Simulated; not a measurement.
The calculation used DFT PBE, scalar-relativistic, plane waves, PAW. All cells share a 420 eV cutoff and Γ-centred k meshes spaced at most about 0.3 Å⁻¹ (2π included). No spin polarisation.

These are static total energies at zero pressure.

Compare these two cells of Al₂BP₃, each relaxed at this level.

1.

```
Al B P
1.0
     3.66895    0.00000    0.00000
    -1.83447    3.17740    0.00000
     0.00000    0.00000    9.18017
Al B P
2 1 3
Direct
  0.00000 0.00000 0.98664
  0.66667 0.33333 0.34422
  0.33333 0.66667 0.66018
  0.00000 0.00000 0.72707
  0.33333 0.66667 0.44493
  0.66667 0.33333 0.08695
```

2.

```
Al B P
1.0
    -1.81153    1.81153    8.05548
     1.81153   -1.81153    8.05548
     1.81153    1.81153   -8.05548
Al B P
2 1 3
Direct
  0.65925 0.65925 0.00000
  0.34075 0.34075 0.00000
  0.00000 0.00000 0.00000
  0.56680 0.06680 0.50000
  0.25000 0.75000 0.50000
  0.93320 0.43320 0.50000
```

**Question.** Which form is favoured at zero pressure, and by what margin per atom?

**Answer.** Cell 2 is lower, by 27 meV/atom. Cell 1 has Al and B ordered on zinc blende sites, space group P3m1 (No. 156), 17.8 Å³/atom and a gap of 1.07 eV on its mesh; cell 2 has Al and B ordered on zinc blende sites, space group I-4m2 (No. 119), 17.6 Å³/atom and a gap of 0.90 eV. Counting P atoms around Al and B (those within 1.25 times the shortest such distance or 1.15 times the sum of covalent radii; a plus sign parts nearer from farther groups), cell 1 has Al 4, B 1+3 and cell 2 has Al 4, B 4. Both come from invented guesses.

Kohn–Sham gaps at this level usually fall short of measured ones. Cells relaxed within their symmetry can be saddle points.
